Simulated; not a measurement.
All numbers below come from DFT PBE, scalar-relativistic, plane waves, PAW. Settings: cutoff 420 eV, Γ-centred meshes spaced at most about 0.3 Å⁻¹, and about 0.25 Å⁻¹ or finer for metals (2π included), Gaussian smearing. Spin is collinear in cells that carry moments; the others ran without spin or lost their moments.

All energies are static (0 K, no zero-point motion).

Question: Which of these relaxed structures of Be2CoO3 is the lowest in energy?
A.
(no moments)
```xyz
6
Lattice="2.7403 0.0000 0.0000 -1.3702 2.3732 0.0000 0.0000 0.0000 7.3586" Properties=species:S:1:pos:R:3 pbc="T T T"
Be    0.0000    0.0000    0.1375
Be    1.3702    0.7911    2.3438
Co    0.0000    1.5821    4.8563
O     1.3702    0.7911    0.6165
O     0.0000    1.5821    2.7995
O     0.0000    0.0000    5.8033
```

B.
(parallel moments up to 1.1 μB)
```xyz
6
Lattice="2.5401 0.0000 0.0000 0.0000 2.5401 0.0000 0.0000 0.0000 10.2695" Properties=species:S:1:pos:R:3 pbc="T T T"
Be    0.0000    0.0000    8.5426
Be    1.2700    1.2700    6.9404
Co    1.2700    1.2700    2.2497
O     0.0000    0.0000    6.7996
O     0.0000    0.0000    2.7185
O     1.2700    1.2700    8.6924
```

C.
(parallel moments up to 2.2 μB)
```xyz
6
Lattice="2.5585 1.4771 3.1403 -2.5585 1.4771 3.1403 0.0000 -2.9543 3.1403" Properties=species:S:1:pos:R:3 pbc="T T T"
Be    0.0000    0.0000    2.6515
Be    0.0000    0.0000    6.7694
Co    0.0000    0.0000    4.7105
O     0.0000    1.4771    3.1403
O    -1.2792   -0.7386    3.1403
O     1.2792   -0.7386    3.1403
```

D.
(parallel moments up to 2.3 μB)
```xyz
6
Lattice="4.5869 0.0000 0.0000 0.0000 2.7311 0.0000 -0.2845 0.0000 5.2563" Properties=species:S:1:pos:R:3 pbc="T T T"
Be    1.7251    1.3655    4.4237
Be    4.0076    0.0000    5.1174
Co    4.1941    1.3655    2.7048
O     3.2766    1.3655    4.4967
O     0.9418    0.0000    4.3892
O     4.3278    0.0000    1.4374
```

Answer: A. The next of these, D, lies 111 meV/atom higher. Forms: A P3m1; D Pm; B P4mm; C R-3m. Counting O atoms around Be and Co (those within 1.25 times the shortest such distance or 1.15 times the sum of covalent radii; a plus sign parts nearer from farther groups; a slash parts the counts of unlike sites): A has Be 4, Co 3+1; D has Be 3/4, Co 3; B has Be 5, Co 4; C has Be 3, Co 6. All come from invented guesses. The lowest form computed is the arrangement of A with opposed moments near 2.3 μB (P3m1), 23 meV/atom below it.

No dispersion correction is applied, so the spacing and binding between layers, chains or molecules are poorly described (P4mm), and this can change margins and order among such cells. In such compounds of Co a zero gap at this level may well be an artefact, since no Hubbard U is applied. In P3m1 an odd number of electrons in the primitive cell allows no gap without spin; a larger cell or a magnetic state could open one. The magnetic state reached may not be the lowest. Cells relaxed within their symmetry can be saddle points. Some candidate types were left out of the draw beforehand, so a known form may be missing.
